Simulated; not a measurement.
# Computed properties of TiSb

```
CELL_PARAMETERS angstrom
4.77413 0.00000 0.00000
-2.38706 4.13452 0.00000
0.00000 0.00000 5.48736
ATOMIC_POSITIONS crystal
Ti 0.33333 0.66667 0.93800
Ti 0.66667 0.33333 0.43800
Sb 0.33333 0.66667 0.43800
Sb 0.66667 0.33333 0.93800
```

Atom numbers follow the list: Ti1, Ti2, Sb3, Sb4.

The cell was built from the wurtzite type and relaxed in the same program, and has space group P6_3/mmc; it needn't be a known or the stable phase. The relaxation left the symmetry of that type.

No spin–orbit coupling, which matters for the heavy atoms here.

All numbers are computed: DFT, PBE, all-electron LAPW, scalar-relativistic; DFT, PBE, PAW with the program's default frozen-core files, scalar-relativistic.

For LAPW: a Γ-centred 10×10×6 k mesh, Fermi–Dirac smearing of 0.05 eV, basis error target 0.5 meV/atom, no spin polarisation. PAW takes a cutoff of 420 eV at this cell. The runs share mesh, smearing and spin set-up. Values come from LAPW unless marked.

```
Band gap                                                                                                               : none: bands cross the Fermi level, a metal
Density of states at the Fermi level (0.2 eV bin)                                                                      : 6.40 states/eV per cell
Löwdin charges (with 0.20 e of the cell spilling out of the atomic basis, so their sizes and signs hang on that basis) : Ti1 0.56, Sb3 -0.46 e
Bader charges (from the PAW run)                                                                                       : Ti1 +1.20, Sb3 -1.20 e
Volume per atom                                                                                                        : 182.7 bohr³
Pressure at this cell                                                                                                  : 0.00 GPa
```

Of two timed runs behind this (inputs of 4 atoms), the shorter took 73 s of wall time and the longer 2.4 min, on one thread (processor not recorded). Launch command: `dft run input.yaml --threads 1 --pin off --max-ram 3072MiB --backend cpu --events-out ev --progress --plain --runs-dir out`. The program was a development build.
